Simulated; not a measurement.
input.yaml

```yaml
crystal:
  lattice:
    - [1.7514956919, 0.0, 0.0]
    - [0.0, 1.7514956919, 0.0]
    - [0.0, 0.0, 1.7514956919]
  atoms:
    - { symbol: C, position: [0.0, 0.0, 0.0] }
hamiltonian:
  xc: revpbe
  pseudopotentials:
    kind: paw
    paw:
      C: "pseudopotentials/C.paw"
basis:
  ecutwfc: 420
  fft_grid_basis: typed
kpoints:
  mp_grid: { grid: [20, 20, 20], shift: [0, 0, 0] }
magnetization:
  spin_polarized: false
scf:
  occupations: { method: fermi_dirac, width: 0.1 }
  lower_state_search: "off"
output:
  stress: true
```

and its output:

```
Engine: dft, x86_64-unknown-linux-gnu
Pseudopotentials: kind: paw
Pseudopotential: C, paw, valence charge 4, recommended cutoff 420 eV (normal) 
Functional definition: revPBE
  parameter kappa = 1.245
  parameter beta = 0.06672455060314922
  exchange = pbe_x(kappa = kappa, mu = beta*pi^2/3)
  correlation = pbe_c(beta = beta)
Crystal: 1 atoms, lattice volume = 5.373 Å³
Basis set: ecut = 420 eV, 93 PW (Γ)
Bands: 6, of which v1, the nominal top of the filled ones, is band 2 counted from 1 (1 counted from 0)
Symmetry: 48 space group operations
Space group: Pm-3m (ITA 221), of the structure as read, at distance tolerance 1.8e-5 Å
k-points: 286 of 8000
Non-local potential: C, projectors of the file, l = 0: 2, l = 1: 2, l = 2: 1
PAW form: soft (Blöchl's): semilocal exchange-correlation on the pseudo side does not see the compensation charge
PAW frozen core: C, regenerated for the run's functional, and the local potential with it (the file was generated under x = pbe(κ = 0.804, μ = 0.2195149727645171), c = pbe(β = 0.06672455060314922))
PAW one-centre angular grid: C, 110 points (default); XC on 64 Gauss nodes
Initial density: superposition of atomic densities (neutral atoms: chi_scale 0, normalization atom), corrected by the library's trained network
Initial wavefunctions: pseudopotential atomic-orbital guess
Functional: x = revpbe(κ = 1.245, μ = 0.2195149727645171), c = pbe(β = 0.06672455060314922)
SCF iter   1: F=—  HF=-249.074762 eV  |F-HF|=—  |Δ(HF+E_count)|=         —  Δρ=7.04e-3  dr2=5.82e-4  ethr=1.77e-3  ⟨swp⟩=5.0  Hψ=13388  notcnv=0
SCF iter   2: F=—  HF=-249.075321 eV  |F-HF|=—  |Δ(HF+E_count)|=   5.59e-4  Δρ=3.58e-3  dr2=1.38e-4  ethr=1.45e-5  ⟨swp⟩=1.0  Hψ=4014  notcnv=0
SCF iter   3: F=—  HF=-249.075563 eV  |F-HF|=—  |Δ(HF+E_count)|=   2.42e-4  Δρ=1.80e-4  dr2=6.23e-7  ethr=3.45e-6  ⟨swp⟩=2.0  Hψ=2277  notcnv=0
SCF iter   4: F=—  HF=-249.075563 eV  |F-HF|=—  |Δ(HF+E_count)|=   4.22e-7  Δρ=3.20e-5  dr2=3.23e-8  ethr=1.56e-8  ⟨swp⟩=2.0  Hψ=2280  notcnv=0
iter 5 did not close the SCF: its close was put off for the readings that it lacked (scf_convergence_deferred on its scf_iter line)
SCF iter   5: F=-249.075563 eV  HF=-249.075563 eV  |F-HF|=5.00e-10  |Δ(HF+E_count)|=   2.29e-8  Δρ=6.78e-6  dr2=1.67e-9  ethr=8.07e-10  ⟨swp⟩=2.2  Hψ=2297  notcnv=0
SCF iter   6: F=-249.075563 eV  HF=-249.075563 eV  |F-HF|=1.02e-11  |Δ(HF+E_count)|=  3.64e-10  Δρ=9.50e-7  dr2=3.27e-11  ethr=4.17e-11  ⟨swp⟩=1.0  Hψ=4808  notcnv=0
SCF 1 converged in 6 iterations: F = -249.075563 eV  dr2 = 3.27e-11
SCF converged after 6 iterations
Free energy (F): -249.075563 eV
Harris-Foulkes:  -249.075563 eV  (|F-HF|=1.02e-11)
Internal energy: -249.064045 eV  (E = F + TS)
E sigma→0 (E₀):  -249.069804 eV
Entropy (-TS):   -0.011519 eV (-11.519 meV/atom)
Fermi energy:    15.259065 eV
--- Per-component energies (eV) ---
  E_band       = 25.438904
  E_kinetic    = 88.340556
  E_local      = -35.413155  (includes V_loc(G=0)·N_el)
  E_nonlocal   = 26.513075
  E_hartree    = 5.583938
  E_xc         = -48.191250
  E_vxc        = -59.828085  (∫ρ·V_xc dr)
  E_paw        = -99.274397  (= ΣΔE_a)
  E_vpaw       = -5.341394  (= ΣTr[D̂ρ^β])
  E_aug_tail   = 0.000005  (compensation charges beyond the density's cutoff)
  E_ewald      = -186.611148
  E_core_change = -0.011667  (= ΣΔE_core)
  E_smearing   = -0.011519  (= −TS)
  E_closure    = 0.000000  (closes the sum)
  Σ components = -249.075563   (vs F -249.075563, Δ=0.00e0)
--- Stress (GPa, compression-positive) ---
       18.513089       0.000000       0.000000
        0.000000      18.513089      -0.000000
        0.000000       0.000000      18.513089
  P = ⅓ Tr σ = 18.5131 GPa (185.131 kbar)
```

Launched by

```sh
dft run input.yaml --threads 2 --pin off --max-ram 5120MiB --backend cpu --events-out ev --progress --plain --runs-dir out
```

On 2 threads of AMD EPYC 9R45 (Zen 5) (shared host) this took about 0.4 s of wall time and 0.55 s of CPU time.
